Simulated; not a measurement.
# LiPt: the cost of one run

Method: DFT r²SCAN, with the methods named in each step.

### Step 1. The system as given

It takes space group P-6m2 (No. 187, hexagonal). The conventional cell has a = 2.737 Å, b = 2.737 Å, c = 4.199 Å, α = 90.00°, β = 90.00°, γ = 120.00°. Li (site symmetry -6m2) has 6 Pt at 2.63 Å and 6 Li at 2.74 Å as nearest neighbours. Pt (site symmetry -6m2) is surrounded by 6 Li at 2.63 Å and 6 Pt at 2.74 Å.

Structure file:

```cif
data_structure
_symmetry_space_group_name_H-M 'P-6m2'
_symmetry_Int_Tables_number 187
_cell_length_a 2.7369
_cell_length_b 2.7369
_cell_length_c 4.1985
_cell_angle_alpha 90.000
_cell_angle_beta 90.000
_cell_angle_gamma 120.000
_cell_volume 27.24
loop_
_atom_site_label
_atom_site_type_symbol
_atom_site_symmetry_multiplicity
_atom_site_Wyckoff_symbol
_atom_site_fract_x
_atom_site_fract_y
_atom_site_fract_z
_atom_site_occupancy
Li1 Li 1 b 0.00000 0.00000 0.50000 1
Pt1 Pt 1 e 0.66667 0.33333 0.00000 1
```

The file gives the conventional cell by its symmetry; the runs use the cell typed in the input.

Whether this phase is the stable one at these pressures isn't tested.

Atoms are numbered in the order of the input: Li1, Pt2.

### Step 2. The reference volume, LAPW

Contents of input.yaml:

```yaml
crystal:
  lattice:
    - [2.7369131822, 0.0, 0.0]
    - [-1.3684565911, 2.3702363437, 0.0]
    - [0.0, 0.0, 4.1985195714]
  atoms:
    - { symbol: Li, position: [0.0, 0.0, 0.5] }
    - { symbol: Pt, position: [0.6666666667, 0.3333333333, 0.0] }
kpoints:
  mp_grid: { grid: [15, 15, 9] }
  band_path:
    path:
      - [0.0, 0.0, 0.0]
      - [0.5, 0.0, 0.0]
      - [0.3333333333, 0.3333333333, 0.0]
      - [0.0, 0.0, 0.0]
      - [0.0, 0.0, 0.5]
      - [0.5, 0.0, 0.5]
      - [0.3333333333, 0.3333333333, 0.5]
      - [0.0, 0.0, 0.5]
      - [0.5, 0.0, 0.5]
    npoints: 14
scf:
  occupations: { method: fermi_dirac, width: 0.05 }
hamiltonian:
  xc: r2scan
  pseudopotentials: { kind: all_electron, lapw: { basis_error: 0.001 } }
output:
  forces: true
  stress: true
  eigenvalues: true
  populations: true
```

On the command line:

```
$ dft run input.yaml --threads 1 --pin off --max-ram 2048MiB --backend cpu --events-out ev --progress --plain --runs-dir out
```

Q: Estimate wall time and peak memory on 1 thread of Intel Xeon Platinum 8488C (Sapphire Rapids), shared host.

About 45 s, with a peak of 0.6 GiB.
